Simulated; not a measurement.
This BeZn2Te3 structure is the end of a relaxation. The cell was found from a structure generator's guess, not taken from experiment.

Theory: DFT PBE, scalar-relativistic, plane waves, PAW. Cutoff 420 eV, Γ-centred mesh, Gaussian smearing, no spin polarisation.

```cif
data_structure
_symmetry_space_group_name_H-M 'P 1'
_symmetry_Int_Tables_number 1
_cell_length_a 3.9690
_cell_length_b 3.9690
_cell_length_c 9.8597
_cell_angle_alpha 90.000
_cell_angle_beta 90.000
_cell_angle_gamma 120.000
_cell_volume 134.51
loop_
_atom_site_label
_atom_site_type_symbol
_atom_site_fract_x
_atom_site_fract_y
_atom_site_fract_z
_atom_site_occupancy
Be1 Be 0.00000 0.00000 0.50000 1
Zn1 Zn 0.66667 0.33333 0.82942 1
Zn2 Zn 0.33333 0.66667 0.17058 1
Te1 Te 0.33333 0.66667 0.64869 1
Te2 Te 0.66667 0.33333 0.35131 1
Te3 Te 0.00000 0.00000 0.00000 1
```

Energies over the elements count from the elements' standard structures at the same level, with no fitted energy shifts.

(1) Find its symmetry and describe it.

(2) What is its formation energy per atom?

(3) Is it a metal?

Results:

(1) P-3m1 (No. 164), with Be and Zn ordered on rock salt sites. Conventional cell: a = 3.969 Å, c = 9.860 Å. Be is surrounded by 6 Te at 2.72 Å; Zn is surrounded by 6 Te at 2.84–2.90 Å; around Te on a site of symmetry 3m lie 3 Be at 2.72 Å and 3 Zn at 2.90 Å; Te on a site of symmetry -3m has 6 Zn at 2.84 Å.

(2) −0.05 eV/atom.

(3) Yes, bands cross the Fermi level on the 12×12×4 mesh.

The last run used a 12×12×4 mesh (in the run's order of axes) for its 6-atom cell and Gaussian smearing of 0.10 eV. Spin–orbit coupling, which can matter for Te, is left out. The reference form of Te is held partly by dispersion forces, which this level lacks. A structure relaxed within its symmetry needn't be a true minimum. Another cell of BeZn2Te3 relaxed alike, in P3m1, lies 0.35 eV/atom lower, so this cell isn't the stable form at this level.

Wall times with 6 atoms in the input, where recorded: PBE single point, 3 s; PBE cell relaxation (3 runs), 13 to 58 s each. They ran on one thread of Intel Xeon 6975P-C (Granite Rapids). Launch command: `dft run input.yaml --threads 1 --pin off --max-ram 2560MiB --backend cpu --events-out ev --progress --plain --runs-dir out`. The times give a sense of scale, and aren't a controlled comparison. The hosts were shared with other jobs. The program was a development build.
